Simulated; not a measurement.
Method: DFT PBE, scalar-relativistic, plane waves, PAW. Settings: cutoff 420 eV, Γ-centred meshes spaced at most about 0.3 Å⁻¹, and about 0.25 Å⁻¹ or finer for metals (2π included), Gaussian smearing. No spin polarisation.

These are static total energies at zero pressure.

Two forms of Si2As3 were relaxed alike.

A.

Space group Imm2 (No. 44). a = 3.611 Å, b = 11.430 Å, c = 5.614 Å, α = 90.00°, β = 90.00°, γ = 90.00°
```tsv
atom	site	symmetry	x	y	z
Si	4d	m..	0.5000	0.1670	0.4909
As	4d	m..	0.5000	0.3478	0.2665
As	2b	mm2	0.5000	0.0000	0.2352
```

B.

Space group R-3m:H (No. 166). a = 3.697 Å, b = 3.697 Å, c = 23.678 Å, α = 90.00°, β = 90.00°, γ = 120.00°
```json
{"atom": "Si", "site": "6c", "symmetry": "3m", "x": "0.6667", "y": "0.3333", "z": "0.7348"}
{"atom": "As", "site": "6c", "symmetry": "3m", "x": "0.0000", "y": "0.0000", "z": "0.7884"}
{"atom": "As", "site": "3a", "symmetry": "-3m", "x": "0.0000", "y": "0.0000", "z": "0.0000"}
```

Problem. Which form is favoured at zero pressure, and by what margin per atom?

Solution. A is lower, by 88 meV/atom. A has space group Imm2 (No. 44), 23.2 Å³/atom and no gap on its mesh; B has the tetradymite type, space group R-3m (No. 166), 18.7 Å³/atom and no gap. Counting As atoms around Si (those within 1.25 times the shortest such distance or 1.15 times the sum of covalent radii, 1.27 where that leaves under three), A has Si 4 and B has Si 6. The lower one is the more open, so pressure narrows the difference. Even the lower one lies +0.05 eV/atom against the reference forms of the elements (uncorrected), so neither is stable at this level. In A, Si has 4 As at 2.38–2.42 Å; As on a site of symmetry m is surrounded by 3 Si at 2.38–2.42 Å; As on a site of symmetry mm2 is surrounded by 2 Si at 2.39 Å. In B, around Si lie 3 As at 2.48 Å and 3 As at 2.68 Å; around As on a site of symmetry 3m lie 3 Si at 2.48 Å; As on a site of symmetry -3m has 6 Si at 2.68 Å. Both come from invented guesses. The lowest form computed isn't among them: it has space group P-3m1 (No. 164), 26.6 Å³/atom and lies 114 meV/atom below the best shown.

In Imm2, R-3m an odd number of electrons in the primitive cell allows no gap without spin; a larger cell or a magnetic state could open one. Cells relaxed within their symmetry can be saddle points. Some structure types and database cells were kept out of the candidates from the start, so a known form may be missing.
